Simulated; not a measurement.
Calculated with an electronic-structure code: Co3Sn2Se2, settings compared

input.yaml:

```yaml
crystal:
  lattice:
    - [2.760026, 4.7805, 0.0]
    - [-2.760026, 4.7805, 0.0]
    - [0.0, -3.186997, 4.50865]
  atoms:
    - { symbol: Co, position: [0.0, 0.0, 0.5] }
    - { symbol: Co, position: [0.5, 0.0, 0.5] }
    - { symbol: Co, position: [0.0, 0.5, 0.5] }
    - { symbol: Se, position: [0.283, 0.283, 0.849] }
    - { symbol: Se, position: [0.717, 0.717, 0.151] }
    - { symbol: Sn, position: [0.5, 0.5, 0.5] }
    - { symbol: Sn, position: [0.0, 0.0, 0.0] }
  symmetry: { tolerance: 0.0003 }
kpoints:
  mp_grid: { grid: [4, 4, 4], shift: [0, 0, 0] }
magnetization:
  spin_polarized: false
scf:
  occupations: { method: fermi_dirac }
hamiltonian:
  pseudopotentials: { kind: paw }
  xc: r2scan
basis:
  ecutwfc: 500
output:
  forces: true
  stress: true
  eigenvalues: true
relax:
  max_steps: 40
  cell: {}
```

Run with:

```bash
dft run input.yaml --threads 1 --pin off --max-ram 2560MiB --backend cpu --events-out ev --progress --plain --runs-dir out
```

Origin of the cell: a known structure type with other elements, at an estimated volume, so it need not be a known compound.

The smearing width isn't typed, so it takes its default of 0.1 eV.

Output of this run (shortened):

```
Warning: crystal.lattice misses the space group found at crystal.symmetry.tolerance 3.0e-4 in a digit that the deck types, which is why this is a warning: making the lattice exact moves one o […]
Pseudopotentials: kind: paw
Pseudopotential: Co, paw, valence charge 17, recommended cutoff 500 eV (meta_gga), Co.paw
Pseudopotential: Se, paw, valence charge 16, recommended cutoff 500 eV (meta_gga), Se.paw
Pseudopotential: Sn, paw, valence charge 14, recommended cutoff 500 eV (meta_gga), Sn.paw
Functional definition: r2SCAN
  exchange = r2scan_x(k0 = k0, k1 = k1, a1 = a1)
  correlation = r2scan_c
Crystal: 7 atoms, lattice volume = 118.977 Å³
Basis set: ecut = 500 eV, 2975 PW (Γ), exchange–correlation on 180×180×180 points (64 copies of the dense FFT grid, shifted against one another)
Bands: 67, of which v1, the nominal top of the filled ones, is band 56 counted from 1 (55 counted from 0)
[… 12 lines left out …]
Initial density: superposition of atomic densities (neutral atoms: chi_scale 0, normalization atom), corrected by the library's trained network
Functional: x = r2scan, c = r2scan; τ floored in thin density (d = 2e-4 eV/Å³)
SCF iter   1: F=—  HF=-38428.586278 eV  Δρ=1.48e-2  dr2=2.06e-1  dr2_τ=1.51e-1  defer=4
SCF iter   2: F=—  HF=-38428.803852 eV  Δρ=1.04e-2  dr2=7.88e-2  dr2_τ=9.34e-4  defer=30
SCF iter   3: F=—  HF=-38428.800628 eV  Δρ=7.84e-3  dr2=6.00e-2  dr2_τ=4.59e-4  defer=30
SCF iter   4: F=—  HF=-38428.797470 eV  Δρ=2.00e-3  dr2=4.66e-3  dr2_τ=3.87e-4  defer=30
SCF iter   5: F=—  HF=-38428.798081 eV  Δρ=1.09e-3  dr2=1.19e-3  dr2_τ=2.08e-5  defer=30
[… 2 lines left out …]
SCF iter   8: F=—  HF=-38428.798118 eV  Δρ=4.89e-5  dr2=3.35e-6  dr2_τ=7.24e-8  defer=30
SCF iter   9: F=—  HF=-38428.798223 eV  Δρ=4.41e-5  dr2=1.47e-6  dr2_τ=3.65e-8  defer=30
SCF iter  10: F=—  HF=-38428.798223 eV  Δρ=1.19e-5  dr2=1.62e-7  dr2_τ=2.12e-9  defer=30
SCF iter  11: F=—  HF=-38428.798223 eV  Δρ=1.05e-5  dr2=1.02e-7  dr2_τ=1.99e-9
SCF iter  12: F=-38428.798223 eV  HF=-38428.798223 eV  Δρ=5.52e-6  dr2=2.90e-8  dr2_τ=1.68e-10
relax step   1: F+E_penalty+E_count = -38428.798223 eV  Δ(F+E_penalty+E_count) = +0.000e0 eV  max|allowed force component| = 5.849e-1 eV/Å  Δτ_max = 0.0000 Å  P = -1.957 GPa  Ω = 118.977 Å³ […]
relax step   2: F+E_penalty+E_count = -38428.837872 eV  Δ(F+E_penalty+E_count) = -3.965e-2 eV  max|allowed force component| = 1.721e-1 eV/Å  Δτ_max = 0.0696 Å  P = +2.912 GPa  Ω = 112.106 Å³ […]
relax step   3: F+E_penalty+E_count = -38428.874107 eV  Δ(F+E_penalty+E_count) = -3.624e-2 eV  max|allowed force component| = 1.077e-1 eV/Å  Δτ_max = 0.0294 Å  P = +0.344 GPa  Ω = 115.019 Å³ […]
relax step   4: F+E_penalty+E_count = -38428.876052 eV  Δ(F+E_penalty+E_count) = -1.945e-3 eV  max|allowed force component| = 1.438e-1 eV/Å  Δτ_max = 0.0090 Å  P = -0.481 GPa  Ω = 115.401 Å³ […]
relax step   5: F+E_penalty+E_count = -38428.877449 eV  Δ(F+E_penalty+E_count) = -1.397e-3 eV  max|allowed force component| = 1.629e-2 eV/Å  Δτ_max = 0.0069 Å  P = +0.064 GPa  Ω = 115.082 Å³ […]
relax step   6: F+E_penalty+E_count = -38428.877471 eV  Δ(F+E_penalty+E_count) = -2.244e-5 eV  max|allowed force component| = 4.767e-4 eV/Å  Δτ_max = 0.0008 Å  P = -0.003 GPa  Ω = 115.129 Å³ […]
relax step   7: F+E_penalty+E_count = -38428.876448 eV  Δ(F+E_penalty+E_count) = +1.024e-3 eV  max|allowed force component| = 4.008e-4 eV/Å  Δτ_max = 0.0000 Å  P = -0.017 GPa  Ω = 115.129 Å³  stress off target by 2.10e-2 GPa […]
SCF 7 converged in 8 iterations: F = -38428.876448 eV  dr2 = 1.80e-11
basis re-selected at this cell: Δ(F+E_penalty+E_count) = +1.024e-3 eV, ΔP = -0.014 GPa vs the last step (what re-selecting the basis moved, of the pressure what is left beyond the Pulay corre […]
SCF converged after 8 iterations
Free energy (F): -38428.876448 eV
Harris-Foulkes:  -38428.876448 eV  (|F-HF|=0.00e0)
Internal energy: -38428.719308 eV  (E = F + TS)
E sigma→0 (E₀):  -38428.797878 eV
Entropy (-TS):   -0.157140 eV (-22.449 meV/atom)
Fermi energy:    14.885824 eV
--- Per-component energies (eV) ---
  E_band       = -1668.395600
  E_kinetic    = 1984.086894
  E_local      = -16463.735410  (includes V_loc(G=0)·N_el)
  E_nonlocal   = 133.608799
  E_hartree    = 7793.510499
  E_xc         = -1419.565698
  E_vxc        = -1111.413450  (∫ρ·V_xc dr)
  E_paw        = -16756.669442  (= ΣΔE_a)
  E_vpaw       = -1865.371624  (= ΣTr[D̂ρ^β])
  E_aug_tail   = -0.000316  (compensation charges beyond the density's cutoff)
  E_vtau       = 67.408110  (kinetic-family band-sum trace: ∫τ·v_τ [+ j·A + Jᵃ·Aᵃ] dr)
  E_ewald      = -13697.010114
  E_core_change = -2.944519  (= ΣΔE_core)
  E_smearing   = -0.157140  (= −TS)
  Σ components = -38428.876448   (vs F -38428.876448, Δ=0.00e0)
--- Forces (eV/Å), atoms counted from 1 ---
  atom   1  Co    -0.000000     0.000000    -0.000000
  atom   2  Co     0.000000     0.000000     0.000000
  atom   3  Co     0.000000    -0.000000     0.000000
  atom   4  Se     0.000000    -0.000000    -0.000401
  atom   5  Se    -0.000000     0.000000     0.000401
  atom   6  Sn     0.000000     0.000000     0.000000
  atom   7  Sn     0.000000     0.000000     0.000000
  max |Σ_I F_I| component: 0.0 eV/Å
--- Stress (GPa, compression-positive) ---
       -0.020968      -0.000000       0.000000
       -0.000000      -0.020968       0.000000
        0.000000       0.000000      -0.008301
  P = ⅓ Tr σ = -0.0167 GPa (-0.167 kbar)
--- Relaxed structure (6 steps of the walk, 6 accepted, 1 SCFs on fresh bases) ---
  F+E_penalty+E_count = -38428.876448 eV   max|allowed force component| = 4.008e-4 eV/Å   (the final SCF, on the basis selected at the relaxed cell)
  cell:  # Å, volume = 115.1285 Å³
    - [2.702041, 4.680072, -1.557e-6]
    - [-2.702041, 4.680072, -1.557e-6]
    - [0.0, -3.120046, 4.552067]
  atoms:
    - { symbol: Co, position: [2.775e-17, 2.775e-17, 0.500000] }
    - { symbol: Co, position: [0.500000, 0.0, 0.500000] }
    - { symbol: Co, position: [0.0, 0.500000, 0.500000] }
    - { symbol: Se, position: [0.286180, 0.286180, 0.858541] }
    - { symbol: Se, position: [0.713820, 0.713820, 0.141459] }
    - { symbol: Sn, position: [0.500000, 0.500000, 0.5] }
    - { symbol: Sn, position: [0.0, 0.0, -2.232e-19] }
```

The same input was run again with these changes:

1. `scf.occupations.method` fermi_dirac → methfessel_paxton; `scf.occupations.width` default → 0.2
2. `accuracy` default → high; `basis.ecutrho_ratio` default → 6
3. `accuracy` default → medium; `hamiltonian.pseudopotentials` { kind: paw } → { kind: nc }; `scf.occupations.method` fermi_dirac → tetrahedron_uncorrected
4. `hamiltonian.pseudopotentials` { kind: paw } → { kind: nc, accuracy: standard }; `kpoints.mp_grid.grid` [4, 4, 4] → [6, 6, 6]

```csv
run,end,SCF iterations,volume (Å³/atom),max force component (eV/Å),gap on mesh (eV),moment (μB),ΔE(σ→0) (meV/atom)
base,converged,59,16.45,0.000,–,–,0
1,converged,63,16.41,0.000,–,–,1.34
2,converged,59,16.45,0.000,–,–,-0.04
3,relaxation steps ran out,350,–,–,–,–,–
4,cut by time,199,–,–,–,–,–
```

Energies are compared only where functional, datasets, charge and starting cell are the same.

Caveats of the base run: no spin polarisation, so a magnetic state may lie lower; the k mesh is coarse if the cell is a metal; the relaxation held the start's symmetry, so the end may be a saddle point.

Run 1: wide smearing.

The base run took 2.3 min on 1 thread of Arm Neoverse V1 (shared host), peak memory 0.87 GiB, from the program's own first density.
